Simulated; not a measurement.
## AuI$_{3}$ in the program, single run

Run with:

```bash
dft run input.yaml --threads 1 --pin off --max-ram 2560MiB --backend cpu --events-out ev --progress --plain --runs-dir out
```

Input:

```yaml
crystal:
  lattice:
    - [3.537244, 6.126685, 0.0]
    - [-3.537244, 6.126685, 0.0]
    - [0.0, -4.084456, 7.012978]
  atoms:
    - { symbol: Au, position: [0.1985, 0.1985, 0.5955] }
    - { symbol: Au, position: [0.8015, 0.8015, 0.4045] }
    - { symbol: I, position: [0.4307, 0.067, 0.2466] }
    - { symbol: I, position: [0.7489, 0.4307, 0.2466] }
    - { symbol: I, position: [0.067, 0.7489, 0.2466] }
    - { symbol: I, position: [0.5693, 0.933, 0.7534] }
    - { symbol: I, position: [0.2511, 0.5693, 0.7534] }
    - { symbol: I, position: [0.933, 0.2511, 0.7534] }
  symmetry: { tolerance: 0.0003 }
kpoints:
  mp_grid: { grid: [3, 3, 3], shift: [0, 0, 0] }
magnetization:
  spin_polarized: false
scf:
  occupations: { method: fermi_dirac, width: 0.1 }
  algorithm: direct_min
hamiltonian:
  pseudopotentials: { kind: paw }
  xc: pbe
basis:
  ecutwfc: 420
output:
  forces: true
  stress: true
  eigenvalues: true
```

Origin of the cell: a known structure type with other elements, at an estimated volume, so it need not be a known compound.

Output (shortened):

```
Pseudopotentials: kind: paw
Pseudopotential: Au, paw, valence charge 19, recommended cutoff 420 eV (normal), Au.paw
Pseudopotential: I, paw, valence charge 17, recommended cutoff 420 eV (normal), I.paw
Functional definition: PBE
  exchange = pbe_x(kappa = kappa, mu = beta*pi^2/3)
  correlation = pbe_c(beta = beta)
Crystal: 8 atoms, lattice volume = 303.965 Å³
Basis set: ecut = 420 eV, 5915 PW (Γ), exchange–correlation on 96×96×120 points (8 copies of the dense FFT grid, shifted against one another)
Bands: 84, of which v1, the nominal top of the filled ones, is band 70 counted from 1 (69 counted from 0)
Symmetry: 6 space group operations
Space group: R-3 (ITA 148), of the structure as read, at distance tolerance 2.0e-3 Å
k-points: 6 of 27
[… 4 lines left out …]
Initial density: superposition of atomic densities (neutral atoms: chi_scale 0, normalization atom), corrected by the library's trained network
Functional: x = pbe(κ = 0.804, μ = 0.219515), c = pbe(β = 0.066725)
SCF iter   1: F=—  HF=-71373.580658 eV  Δρ=2.35e-3  dr2=1.37e-2
SCF iter   2: F=—  HF=-71373.584259 eV  Δρ=1.08e-3  dr2=4.50e-3  defer=7
SCF iter   3: F=—  HF=-71373.583222 eV  Δρ=3.35e-4  dr2=8.16e-4  defer=1
SCF iter   4: F=—  HF=-71373.583000 eV  Δρ=1.35e-4  dr2=9.01e-5  defer=1
SCF iter   5: F=—  HF=-71373.582983 eV  Δρ=2.91e-5  dr2=4.28e-6  defer=1
SCF iter   6: F=—  HF=-71373.582982 eV  Δρ=7.05e-6  dr2=3.06e-7  defer=1
SCF iter   7: F=-71373.582982 eV  HF=-71373.582982 eV  Δρ=8.52e-7  dr2=1.42e-9  defer=1
SCF 1 converged in 7 iterations: F = -71373.582982 eV  dr2 = 1.42e-9
SCF converged after 7 iterations
Stability not checked: this state was not tested for a lower state beside it, because a direct minimisation reached the state, and no test of it is asked (direct_minimisation; see scf.lower_state_search)
Free energy (F): -71373.582982 eV
Harris-Foulkes:  -71373.582982 eV  (|F-HF|=1.50e-9)
Internal energy: -71373.291653 eV  (E = F + TS)
E sigma→0 (E₀):  -71373.437317 eV
Entropy (-TS):   -0.291329 eV (-36.416 meV/atom)
Fermi energy:    6.216894 eV
--- Per-component energies (eV) ---
  E_band       = -3216.760635
  E_kinetic    = 2343.883098
  E_local      = -19596.155531  (includes V_loc(G=0)·N_el)
  E_nonlocal   = -399.710254
  E_hartree    = 9483.397892
  E_xc         = -1221.677475
  E_vxc        = -1318.065185  (∫ρ·V_xc dr)
  E_paw        = -48306.120995  (= ΣΔE_a)
  E_vpaw       = -3213.514793  (= ΣTr[D̂ρ^β])
  E_aug_tail   = 0.002809  (compensation charges beyond the density's cutoff)
  E_ewald      = -13676.911196
  E_smearing   = -0.291329  (= −TS)
  Σ components = -71373.582982   (vs F -71373.582982, Δ=0.00e0)
--- Forces (eV/Å), atoms counted from 1 ---
  atom   1  Au     0.000000    -0.000000    -2.301264
  atom   2  Au    -0.000000     0.000000     2.301264
  atom   3  I     -1.939791    -0.126977    -0.532211
  atom   4  I      1.079861    -1.616420    -0.532211
  atom   5  I      0.859930     1.743397    -0.532211
  atom   6  I      1.939791     0.126977     0.532211
  atom   7  I     -1.079861     1.616420     0.532211
  atom   8  I     -0.859930    -1.743397     0.532211
  max |Σ_I F_I| component: 4.44e-16 eV/Å
--- Stress (GPa, compression-positive) ---
        6.121259       0.000000      -0.000000
       -0.000000       6.121259      -0.000000
       -0.000000      -0.000000       1.890466
  P = ⅓ Tr σ = 4.7110 GPa (47.110 kbar)
```

Caveats: no spin-orbit coupling, though heavy elements are present; the k mesh is coarse if the cell is a metal.

It ran for 84 s on 1 thread of Arm Neoverse N1, on a shared host, peak memory 0.75 GiB, from the program's own first density.
